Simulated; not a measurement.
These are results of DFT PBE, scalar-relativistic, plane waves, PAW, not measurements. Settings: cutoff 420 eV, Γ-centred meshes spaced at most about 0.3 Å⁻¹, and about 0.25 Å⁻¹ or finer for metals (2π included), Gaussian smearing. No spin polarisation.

Temperature and zero-point effects are left out.

Question: Order these relaxed structures of Sn3O2 by energy, lowest first, with the energy over the lowest of them.
A.

```
CELL_PARAMETERS angstrom
3.32620 0.00000 0.00000
-1.66310 2.88057 0.00000
0.00000 0.00000 10.30479
ATOMIC_POSITIONS crystal
Sn 0.00000 0.00000 0.00000
Sn 0.33333 0.66667 0.65562
Sn 0.66667 0.33333 0.34438
O 0.33333 0.66667 0.22657
O 0.66667 0.33333 0.77343
```

B.

```
CELL_PARAMETERS angstrom
6.06986 0.00000 0.00000
0.00000 6.06986 0.00000
0.00000 0.00000 6.06986
ATOMIC_POSITIONS crystal
Sn 0.00000 0.50000 0.50000
Sn 0.00000 0.50000 0.00000
Sn 0.50000 0.00000 0.50000
Sn 0.00000 0.00000 0.50000
Sn 0.50000 0.00000 0.00000
Sn 0.50000 0.50000 0.00000
O 0.25000 0.25000 0.25000
O 0.25000 0.75000 0.75000
O 0.75000 0.75000 0.25000
O 0.75000 0.25000 0.75000
```

Answer: A (0 meV/atom), B (509 meV/atom). Forms: A P-3m1; B Pn-3m. Counting O atoms around Sn (those within 1.25 times the shortest such distance or 1.15 times the sum of covalent radii; the shortest distance is added where it is long for a bond; a slash parts the counts of unlike sites): A has Sn 3/6 from 3.0 Å; B has Sn 4 from 2.6 Å. Both come from invented guesses. The lowest form computed isn't among them: it has space group P4/nmm (No. 129), 21.2 Å³/atom and lies 269 meV/atom below the best shown.

No dispersion correction is applied, so the spacing and binding between layers, chains or molecules are poorly described (P-3m1), and this can change margins and order among such cells. Cells relaxed within their symmetry can be saddle points. Some candidate types were left out of the draw beforehand, so a known form may be missing.
